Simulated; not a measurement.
## Notes on CaIn₂As₂

```
In As Ca
1.0
     4.21201   -0.00293   -0.05466
    -2.10854    3.58365    0.02513
    -0.23358   -0.01085   18.25344
In As Ca
4 4 2
Direct
  0.36849 0.68713 0.16981
  0.63622 0.35278 0.67271
  0.29389 0.65786 0.33097
  0.65057 0.33126 0.81962
  0.40307 0.69250 0.60038
  0.66070 0.33291 0.10758
  0.30409 0.63585 0.90731
  0.67630 0.36517 0.39814
  0.00393 0.99394 0.00544
  0.94641 0.96405 0.49306
```

The numbers come from plane-wave PAW DFT: a composed functional ({exchange: {slater: 0.59, pbe: 0.41}, correlation: pbe}), no spin polarisation, 420 eV, 5×5×1 (shifted by 0.5, 0, 0 steps) k points, fermi-dirac occupations (width 0.1 eV). Nothing was relaxed.

Metal or insulator?

Counting bands on this mesh leaves a gap of 0.16 eV, but it is narrow, so a finer mesh and a narrower smearing would have to settle it.

What does the stress say?

The pressure is -3.6 GPa (compression positive), so with the atoms held at these fractions the cell would first shrink; the forces are large, so a full relaxation may end otherwise. The principal stresses -5.1, -4.0, -1.8 GPa differ, so its shape would change too.

Which element gives electrons and which takes them?

Bader charges in e: Ca +1.35, In +0.46 to +0.49, As -1.19 to -1.12. In the mean Ca gives up most and As takes most.

What do density and ELF say about some of the short contacts?

In–As at 2.45 Å: least valence density 0.53 e/Å³ and ELF 0.49 there. In–In at 2.68 Å: least valence density 0.38 e/Å³ and ELF 0.47 there. As–Ca at 2.76 Å: least valence density 0.23 e/Å³ and ELF 0.16 there. These are pseudo-fields; inside the PAW spheres they differ from the all-electron ones.

Where is the largest force?

The largest is on In4: 2.28 eV/Å, components (0.08, -0.13, 2.28). It makes 178° with the line to a nearest neighbour, In2 at 2.68 Å, pointing away from it.

Origin: a strained cell with displaced atoms, so it need not be a known compound. Caveats: the k mesh is coarse if the cell is a metal; atoms or cell far from equilibrium; the gap is not wide against the smearing.

Run time: the run behind this (10 atoms in its input) took 2.4 min of wall time on one thread (processor not recorded). The program was a development build.
